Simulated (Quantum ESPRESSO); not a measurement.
# HfO2 (Fm-3m): a volume series of phonon spectra, part 3 of 8

Aim: how the vibrations of HfO2 shift with volume, and the expansion that follows.

Quantum ESPRESSO 7.5; DFT PBEsol, scalar-relativistic, plane waves, GBRV ultrasoft pseudopotentials.

So far. Step 2 (Probe on a coarse mesh): The start is under -12 GPa at this level and looks like an insulator or semiconductor on this mesh. Step 3 (Finding the static equilibrium): After the last step pw.x solved the final cell once more on a basis chosen for it, which moves the energy without moving the atoms.

## Step 4: Ground state at this cell

A tight ground state at this cell gives the energy of this member; its pressure is the stress at this cutoff, which can carry an offset from the finite basis.

scf.in reads:

```
&control
   calculation = 'scf'
   prefix = 'x'
   outdir = './tmp'
   pseudo_dir = './pseudo'
   tprnfor = .true.
   tstress = .true.
/
&system
   ibrav = 0
   nat = 3
   ntyp = 2
   ecutwfc = 45.0
   ecutrho = 270.0
   occupations = 'fixed'
   nbnd = 14
/
&electrons
   conv_thr = 1.0d-12
   mixing_beta = 0.7
   electron_maxstep = 100
/
ATOMIC_SPECIES
 Hf    178.4900  Hf.upf
 O      15.9990  O.upf
CELL_PARAMETERS angstrom
     0.000000000    2.514479451    2.514479451
     2.514479451    0.000000000    2.514479451
     2.514479451    2.514479451    0.000000000
ATOMIC_POSITIONS crystal
 Hf     0.000000000   0.000000000   0.000000000
 O      0.250000000   0.250000000   0.250000000
 O      0.750000000   0.750000000   0.750000000
K_POINTS automatic
 6 6 6 0 0 0
```

The run is started by

```bash
$ OMP_NUM_THREADS=1 mpirun -n 8 pw.x -nk 8 -in scf.in > scf.out
```

The program printed:

```text
[banner, memory and clock lines left out]
Program PWSCF v.7.5

     Message from routine setup:
     using ibrav=0 with symmetry is DISCOURAGED, use correct ibrav instead

     G-vector sticks info

     bravais-lattice index     =            0
     lattice parameter (alat)  =       6.7199  a.u.
     unit-cell volume          =     214.5709 (a.u.)^3
     number of atoms/cell      =            3
     number of atomic types    =            2
     number of electrons       =        24.00
     number of Kohn-Sham states=           14
     kinetic-energy cutoff     =      45.0000  Ry
     charge density cutoff     =     270.0000  Ry
     scf convergence threshold =      1.0E-12
     mixing beta               =       0.7000
     number of iterations used =            8  plain     mixing
     Exchange-correlation= SLA  PW   PSX  PSC
                           (   1   4  10   8   0   0   0)

     celldm(1)=   6.719887  celldm(2)=   0.000000  celldm(3)=   0.000000
     celldm(4)=   0.000000  celldm(5)=   0.000000  celldm(6)=   0.000000

     crystal axes: (cart. coord. in units of alat)
               a(1) = (   0.000000   0.707107   0.707107 )
               a(2) = (   0.707107   0.000000   0.707107 )
               a(3) = (   0.707107   0.707107   0.000000 )

     reciprocal axes: (cart. coord. in units 2 pi/alat)
               b(1) = ( -0.707107  0.707107  0.707107 )
               b(2) = (  0.707107 -0.707107  0.707107 )
               b(3) = (  0.707107  0.707107 -0.707107 )

     PseudoPot. # 1 for Hf read from file:
     ./pseudo/Hf.upf
     Pseudo is Ultrasoft + core correction, Zval = 12.0
     Using radial grid of  921 points,  8 beta functions with:
                l(1) =   0
                l(2) =   0
                l(3) =   0
                l(4) =   1
                l(5) =   1
                l(6) =   2
                l(7) =   2
                l(8) =   3
     Q(r) pseudized with  6 coefficients,  rinner =    1.200   1.200   1.200
                                                       1.200   1.200   1.200
                                                       1.200

     PseudoPot. # 2 for O  read from file:
     ./pseudo/O.upf
     Pseudo is Ultrasoft + core correction, Zval =  6.0
     Using radial grid of  737 points,  5 beta functions with:
                l(1) =   0
                l(2) =   0
                l(3) =   1
                l(4) =   1
                l(5) =   2
     Q(r) pseudized with  8 coefficients,  rinner =    0.900   0.900   0.900
                                                       0.900   0.900

     atomic species   valence    mass     pseudopotential
     Hf               12.00   178.49000     Hf( 1.00)
     O                 6.00    15.99900     O ( 1.00)

     48 Sym. Ops., with inversion, found

   Cartesian axes

     site n.     atom                  positions (alat units)
         1        Hf     tau(   1) = (   0.0000000   0.0000000   0.0000000  )
         2        O      tau(   2) = (   0.3535534   0.3535534   0.3535534  )
         3        O      tau(   3) = (   1.0606602   1.0606602   1.0606602  )

     number of k points=    16
                       cart. coord. in units 2pi/alat
        k(    1) = (   0.0000000   0.0000000   0.0000000), wk =   0.0092593
        k(    2) = (   0.1178511   0.1178511  -0.1178511), wk =   0.0740741
        k(    3) = (   0.2357023   0.2357023  -0.2357023), wk =   0.0740741
        k(    4) = (  -0.3535534  -0.3535534   0.3535534), wk =   0.0370370
        k(    5) = (   0.2357023   0.0000000  -0.0000000), wk =   0.0555556
        k(    6) = (   0.3535534   0.1178511  -0.1178511), wk =   0.2222222
        k(    7) = (  -0.2357023  -0.4714045   0.4714045), wk =   0.2222222
        k(    8) = (  -0.1178511  -0.3535534   0.3535534), wk =   0.2222222
        k(    9) = (   0.0000000  -0.2357023   0.2357023), wk =   0.1111111
        k(   10) = (   0.4714045   0.0000000  -0.0000000), wk =   0.0555556
        k(   11) = (  -0.1178511  -0.5892557   0.5892557), wk =   0.2222222
        k(   12) = (  -0.0000000  -0.4714045   0.4714045), wk =   0.1111111
        k(   13) = (  -0.7071068   0.0000000   0.0000000), wk =   0.0277778
        k(   14) = (  -0.2357023  -0.4714045   0.7071068), wk =   0.2222222
        k(   15) = (  -0.1178511  -0.3535534   0.5892557), wk =   0.2222222
        k(   16) = (  -0.7071068   0.2357023   0.0000000), wk =   0.1111111

     Dense  grid:    16145 G-vectors     FFT dimensions: (  36,  36,  36)

     Smooth grid:     8801 G-vectors     FFT dimensions: (  30,  30,  30)

     Initial potential from superposition of free atoms

     starting charge      22.0000, renormalised to      24.0000

     negative rho (up, down):  1.186E-01 0.000E+00
     Starting wfcs are   21 randomized atomic wfcs

     per-process dynamical memory:    25.1 Mb

     Self-consistent Calculation

     iteration #  1     ecut=    45.00 Ry     beta= 0.70
     Davidson diagonalization with overlap
     ethr =  1.00E-02,  avg # of iterations =  2.0

     negative rho (up, down):  1.117E-01 0.000E+00

     total energy              =    -223.17023679 Ry
     estimated scf accuracy    <       1.04528354 Ry

     iteration #  2     ecut=    45.00 Ry     beta= 0.70
     Davidson diagonalization with overlap
     ethr =  4.36E-03,  avg # of iterations =  3.0

     negative rho (up, down):  1.141E-01 0.000E+00

     total energy              =    -223.34567052 Ry
     estimated scf accuracy    <       0.50911612 Ry

     iteration #  3     ecut=    45.00 Ry     beta= 0.70
     Davidson diagonalization with overlap
     ethr =  2.12E-03,  avg # of iterations =  2.1

     negative rho (up, down):  1.159E-01 0.000E+00

     total energy              =    -223.47868286 Ry
     estimated scf accuracy    <       0.01659339 Ry

     iteration #  4     ecut=    45.00 Ry     beta= 0.70
     Davidson diagonalization with overlap
     ethr =  6.91E-05,  avg # of iterations =  3.9

     negative rho (up, down):  1.169E-01 0.000E+00

     total energy              =    -223.48026322 Ry
     estimated scf accuracy    <       0.00349068 Ry

     iteration #  5     ecut=    45.00 Ry     beta= 0.70
     Davidson diagonalization with overlap
     ethr =  1.45E-05,  avg # of iterations =  3.4

     negative rho (up, down):  1.170E-01 0.000E+00

     total energy              =    -223.48140429 Ry
     estimated scf accuracy    <       0.00076632 Ry

     iteration #  6     ecut=    45.00 Ry     beta= 0.70
     Davidson diagonalization with overlap
     ethr =  3.19E-06,  avg # of iterations =  2.3

     negative rho (up, down):  1.170E-01 0.000E+00

[...]
ethr =  3.58E-10,  avg # of iterations =  2.5

     negative rho (up, down):  1.170E-01 0.000E+00

     total energy              =    -223.48150198 Ry
     estimated scf accuracy    <       0.00000004 Ry

     iteration # 11     ecut=    45.00 Ry     beta= 0.70
     Davidson diagonalization with overlap
     ethr =  1.70E-10,  avg # of iterations =  2.3

     negative rho (up, down):  1.170E-01 0.000E+00

     total energy              =    -223.48150198 Ry
     estimated scf accuracy    <          1.2E-09 Ry

     iteration # 12     ecut=    45.00 Ry     beta= 0.70
     Davidson diagonalization with overlap
     ethr =  4.92E-12,  avg # of iterations =  4.7

     negative rho (up, down):  1.170E-01 0.000E+00

     total energy              =    -223.48150198 Ry
     estimated scf accuracy    <          3.0E-09 Ry

     iteration # 13     ecut=    45.00 Ry     beta= 0.70
     Davidson diagonalization with overlap
     ethr =  4.92E-12,  avg # of iterations =  1.0

     negative rho (up, down):  1.170E-01 0.000E+00

     total energy              =    -223.48150198 Ry
     estimated scf accuracy    <          3.0E-09 Ry

     iteration # 14     ecut=    45.00 Ry     beta= 0.70
     Davidson diagonalization with overlap
     ethr =  4.92E-12,  avg # of iterations =  3.4

     negative rho (up, down):  1.170E-01 0.000E+00

     total energy              =    -223.48150198 Ry
     estimated scf accuracy    <          1.1E-12 Ry

     iteration # 15     ecut=    45.00 Ry     beta= 0.70
     Davidson diagonalization with overlap
     ethr =  1.00E-13,  avg # of iterations =  4.0

     negative rho (up, down):  1.170E-01 0.000E+00

     total energy              =    -223.48150198 Ry
     estimated scf accuracy    <          2.4E-11 Ry

     iteration # 16     ecut=    45.00 Ry     beta= 0.70
     Davidson diagonalization with overlap
     ethr =  1.00E-13,  avg # of iterations =  1.0

     negative rho (up, down):  1.170E-01 0.000E+00

     total energy              =    -223.48150198 Ry
     estimated scf accuracy    <          1.3E-11 Ry

     iteration # 17     ecut=    45.00 Ry     beta= 0.70
     Davidson diagonalization with overlap
     ethr =  1.00E-13,  avg # of iterations =  1.0

     negative rho (up, down):  1.170E-01 0.000E+00

     total energy              =    -223.48150198 Ry
     estimated scf accuracy    <          1.2E-11 Ry

     iteration # 18     ecut=    45.00 Ry     beta= 0.70
     Davidson diagonalization with overlap
     ethr =  1.00E-13,  avg # of iterations =  1.0

     negative rho (up, down):  1.170E-01 0.000E+00

     total energy              =    -223.48150198 Ry
     estimated scf accuracy    <          4.1E-12 Ry

     iteration # 19     ecut=    45.00 Ry     beta= 0.70
     Davidson diagonalization with overlap
     ethr =  1.00E-13,  avg # of iterations =  1.0

     negative rho (up, down):  1.170E-01 0.000E+00

     total energy              =    -223.48150198 Ry
     estimated scf accuracy    <          1.7E-12 Ry

     iteration # 20     ecut=    45.00 Ry     beta= 0.70
     Davidson diagonalization with overlap
     ethr =  1.00E-13,  avg # of iterations =  1.0

     negative rho (up, down):  1.170E-01 0.000E+00

     total energy              =    -223.48150198 Ry
     estimated scf accuracy    <          1.1E-12 Ry

     iteration # 21     ecut=    45.00 Ry     beta= 0.70
     Davidson diagonalization with overlap
     ethr =  1.00E-13,  avg # of iterations =  1.0

     negative rho (up, down):  1.170E-01 0.000E+00

     End of self-consistent calculation

          k = 0.0000 0.0000 0.0000 (  1067 PWs)   bands (ev):

   -48.1662 -16.6965 -16.6965 -16.6965  -6.0793  -2.8474   7.1702   7.1702
     7.1702  12.0919  12.0919  12.0919  16.6098  16.6098

          k = 0.1179 0.1179-0.1179 (  1092 PWs)   bands (ev):

   -48.1621 -16.8301 -16.7111 -16.7111  -5.6960  -3.1562   7.4391   7.4391
     7.9184  11.3324  11.6103  11.6103  17.0954  17.0954

          k = 0.2357 0.2357-0.2357 (  1089 PWs)   bands (ev):

   -48.1539 -17.0802 -16.7400 -16.7400  -5.0006  -3.5630   7.9824   7.9824
     9.2987  10.1369  10.9936  10.9936  17.4787  17.4787

          k =-0.3536-0.3536 0.3536 (  1104 PWs)   bands (ev):

   -48.1497 -17.1980 -16.7543 -16.7543  -4.7936  -3.5594   8.2336   8.2336
     9.6000   9.8939  10.8401  10.8401  17.3804  17.3804

          k = 0.2357 0.0000-0.0000 (  1094 PWs)   bands (ev):

   -48.1607 -16.8407 -16.7326 -16.7326  -5.5532  -3.2643   7.4900   7.4900
     8.3272   9.9985  12.1206  12.1206  16.9703  17.2252

          k = 0.3536 0.1179-0.1179 (  1083 PWs)   bands (ev):

   -48.1539 -17.0218 -16.7770 -16.7649  -4.8988  -3.6633   7.8939   7.9546
     8.8370   9.7143  11.5836  11.7116  17.4211  17.4666

          k =-0.2357-0.4714 0.4714 (  1095 PWs)   bands (ev):

   -48.1484 -17.1499 -16.8371 -16.7758  -4.5455  -3.7165   7.7910   8.4557
     8.7396  10.7824  10.9056  11.2208  17.3812  17.6324

          k =-0.1179-0.3536 0.3536 (  1095 PWs)   bands (ev):

   -48.1497 -17.1090 -16.8508 -16.7546  -4.6091  -3.7342   7.7067   8.6419
     9.0618  10.1486  10.4314  11.7568  17.1517  17.9027

          k = 0.0000-0.2357 0.2357 (  1089 PWs)   bands (ev):

   -48.1566 -16.9549 -16.7850 -16.7222  -5.1741  -3.5036   7.5568   7.9781
     9.0425  10.0995  10.5930  12.1403  17.1189  17.7258

          k = 0.4714 0.0000-0.0000 (  1078 PWs)   bands (ev):

   -48.1498 -17.1042 -16.8041 -16.8041  -4.3956  -3.9548   7.2056   8.3816
     8.3816  10.9480  11.7598  11.7598  16.9793  17.8174

          k =-0.1179-0.5893 0.5893 (  1100 PWs)   bands (ev):

   -48.1456 -17.1591 -16.8842 -16.8185  -4.1578  -3.9177   6.6136   8.7059
     8.9200  11.0526  11.3380  12.1007  16.9636  18.1246

          k =-0.0000-0.4714 0.4714 (  1113 PWs)   bands (ev):

   -48.1456 -17.0529 -17.0201 -16.7940  -4.1940  -3.8741   7.1126   8.4160
     9.3837   9.9144  11.4592  12.0537  17.1178  18.2102

          k =-0.7071 0.0000 0.0000 (  1106 PWs)   bands (ev):

   -48.1443 -17.2260 -16.8396 -16.8396  -4.2508  -3.7269   5.9964   9.1635
     9.1635  11.1351  11.1351  12.7205  16.4940  18.3334

          k =-0.2357-0.4714 0.7071 (  1094 PWs)   bands (ev):

   -48.1484 -17.0890 -16.8886 -16.7885  -4.3333  -3.9252   7.5554   8.0979
     8.8767  10.6760  11.1006  11.8244  17.2751  17.8380

          k =-0.1179-0.3536 0.5893 (  1090 PWs)   bands (ev):

   -48.1456 -17.0886 -16.9688 -16.8094  -4.1897  -3.8786   7.5661   7.6590
     9.4767  10.2555  11.4610  11.9139  17.4196  17.9157

          k =-0.7071 0.2357 0.0000 (  1098 PWs)   bands (ev):

   -48.1443 -17.1328 -16.9397 -16.8417  -4.1140  -3.8522   6.6326   8.1800
     9.6074  10.5886  11.2409  12.5609  17.2062  18.1675

     highest occupied, lowest unoccupied level (ev):    12.7205   16.4940

!    total energy              =    -223.48150198 Ry
     estimated scf accuracy    <          9.8E-13 Ry

     The total energy is the sum of the following terms:
     one-electron contribution =     -23.83041003 Ry
     hartree contribution      =      27.06319958 Ry
     xc contribution           =     -89.94695697 Ry
     ewald contribution        =    -136.76733457 Ry

     convergence has been achieved in  21 iterations

     negative rho (up, down):  1.170E-01 0.000E+00

     Forces acting on atoms (cartesian axes, Ry/au):

     atom    1 type  1   force =    -0.00000000    0.00000000   -0.00000000
     atom    2 type  2   force =     0.00000000    0.00000000    0.00000000
     atom    3 type  2   force =    -0.00000000   -0.00000000    0.00000000

     Total force =     0.000000     Total SCF correction =     0.000000

     Computing stress (Cartesian axis) and pressure

     negative rho (up, down):  1.170E-01 0.000E+00
          total   stress  (Ry/bohr**3)                   (kbar)     P=        0.26
   0.00000176  -0.00000000  -0.00000000            0.26       -0.00       -0.00
  -0.00000000   0.00000176  -0.00000000           -0.00        0.26       -0.00
  -0.00000000  -0.00000000   0.00000176           -0.00       -0.00        0.26

     XML data file, charge density, pseudopotentials, collected wavefunctions
```

It took 3 s on 8 MPI ranks of Arm Neoverse V2, shared host.

On a basis chosen for the relaxed cell the pressure is 0.026 GPa, small enough for phonons.

(Continued in part 4 of 8.)

[Logs are printed without paths, hosts, clocks, repeated set-up lines and the standing remarks that a program may print on its own settings, such as how far it seeks lower states.]

[Hosts, paths, dates, database ids (printed as entryN), source tags and the programs' standing remarks are cut or masked in the printed files.]

[A step with changed settings may run another functional than the one named; its input shows which.]

[Of the runs on displaced cells, only some may be shown.]
